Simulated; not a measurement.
All numbers below come from DFT PBE, scalar-relativistic, plane waves, PAW. Plane waves to 420 eV, a 6×6×6 mesh through Γ for the 12-atom cell and 0.02 eV Gaussian smearing; no spin polarisation.

Formation energies are uncorrected and count from the elements' standard states at the same level.

Problem. Propose a candidate for a monoclinic narrow-gap semiconductor that holds Se and 2 more elements, with a gap near 0.5 eV, a formation energy near −1.35 eV/atom and about 29 Å³ per atom, in a cell of 12 atoms.

Solution. Hf₃ZrSe₈, space group P2/m (No. 10). Around Zr lie 6 Se at 2.70–2.71 Å and 6 Hf at 3.78 Å; Hf on a site of symmetry 2 has 6 Se at 2.69 Å, 4 Hf at 3.78 Å and 2 Zr at 3.78 Å; around Hf on a site of symmetry 2/m lie 6 Se at 2.69 Å, 4 Hf at 3.78 Å and 2 Zr at 3.78 Å; around Se on a site of symmetry 1 lie 2 Hf at 2.69 Å and 1 Zr at 2.70 Å; 2 more sites not described.

Space group P2/m (No. 10). a = 6.545 Å, b = 7.559 Å, c = 7.007 Å, α = 90.00°, β = 90.10°, γ = 90.00°
| atom | site | symmetry | x | y | z |
| --- | --- | --- | --- | --- | --- |
| Zr | 1a | 2/m | 0.0000 | 0.0000 | 0.0000 |
| Hf | 2j | 2 | 0.5000 | 0.7498 | 0.0000 |
| Hf | 1b | 2/m | 0.0000 | 0.5000 | 0.0000 |
| Se | 4o | 1 | 0.8319 | 0.7484 | 0.7747 |
| Se | 2n | m | 0.3326 | 0.5000 | 0.7753 |
| Se | 2m | m | 0.3354 | 0.0000 | 0.7747 |

- Volume per atom: 28.9 Å³
- Density: 6.0 g/cm³
- Energy over the elements: −1.346 eV/atom
- Gap on the 6×6×6 mesh of the 12-atom cell: 0.50 eV

It was reached by relaxing an invented guess, and it needn't be the stable form of this composition. The answer needn't be unique; the calculation gave this one.

Weakly bound directions are ill-defined at this level, which has no dispersion term. These runs have no spin–orbit coupling, which can matter for Hf. Kohn–Sham gaps at this level usually fall short of measured ones. The reference form of Se is held partly by dispersion forces, which this level lacks. A structure relaxed within its symmetry needn't be a true minimum.

Wall-clock times with 12 atoms in the input, where recorded: PBE single point, 29 s; PBE cell relaxation (2 runs), 4.7 to 23 min each. They ran on one thread of Intel Xeon Platinum 8488C (Sapphire Rapids). Launch command: `dft run input.yaml --threads 1 --pin off --max-ram 2560MiB --backend cpu --events-out ev --progress --plain --runs-dir out`. This isn't a like-for-like benchmark. The hosts were shared with other jobs. The program was a development build.
